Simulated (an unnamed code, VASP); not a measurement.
## One calculation of SnS, two programs

INCAR

```
PREC = Accurate
ENCUT = 520
EDIFF = 1E-7
ISMEAR = 0
SIGMA = 0.1
LREAL = False
LASPH = True
NELM = 100
ALGO = Fast
ISIF = 2
LWAVE = False
LCHARG = False
LDIPOL = True
IDIPOL = 3
DIPOL = 0.5 0.5 0.500
GGA = PE
IVDW = 12
NBANDS = 28
```

Contents of KPOINTS:

```
regular mesh
0
Gamma
  8 8 1
```

The input POSCAR:

```
SnS
1.0
    5.3138804313      0.0000000000      0.0000000000
    0.0000000000      5.3138804313      0.0000000000
    0.0000000000      0.0000000000     30.0000000000
Sn S
2 2
Direct
    0.0000000000      0.0000000000      0.5000000000
    0.5000000000      0.5000000000      0.5000000000
    0.0000000000      0.5000000000      0.5272516758
    0.5000000000      0.0000000000      0.4727483242
```

Input for the unnamed code:

```yaml
crystal:
  lattice:
    - [5.3138804313, 0.0, 0.0]
    - [0.0, 5.3138804313, 0.0]
    - [0.0, 0.0, 30.0]
  atoms:
    - { symbol: Sn, position: [0.0, 0.0, 0.5] }
    - { symbol: Sn, position: [0.5, 0.5, 0.5] }
    - { symbol: S, position: [0.0, 0.5, 0.5272516758] }
    - { symbol: S, position: [0.5, 0.0, 0.4727483242] }
  periodic: [true, true, false]
basis:
  ecutwfc: 420
kpoints:
  mp_grid: { grid: [8, 8, 1] }
  band_path:
    path:
      - [0, 0, 0]
      - [0.5, 0, 0]
      - [0.5, 0.5, 0]
      - [0, 0.5, 0]
      - [0, 0, 0]
      - [0.5, 0.5, 0]
    npoints: 16
hamiltonian:
  xc: pbe
  dispersion: d3bj
scf:
  occupations: { method: gaussian, width: 0.1 }
output:
  forces: true
  stress: true
  eigenvalues: true
  populations: true
  dos: { projected: true, de: 0.02, nscf_kmesh: { grid: [16, 16, 1] } }
  bader: true
```

Alike in both runs: task single point; functional PBE; dispersion D3(BJ); k mesh 8 × 8 × 1; occupations gaussian, width 0.1 eV; no spin polarisation.

|  | VASP | unnamed code |
| --- | --- | --- |
| version | VASP 6.6.1 | unnamed code |
| potentials or method | VASP PAW PBE potentials, release 64 (Sn_d, S) | scalar-relativistic, plane waves, PAW |
| plane-wave cutoff (eV) | 520 | 420 |
| valence electrons in the cell | 40 | 40 |

VASP gave:

| Quantity | Value |
| --- | --- |
| gap on the k mesh at the Fermi level (eV) | none |
| dispersion energy (meV/atom) | -144.2 |

Q: Estimate the unnamed code's values.

A: gap on the k mesh at the Fermi level (eV): none; dispersion energy (meV/atom): -144.1.

A gap of «none» marks a metal or a gap that the smearing closes.
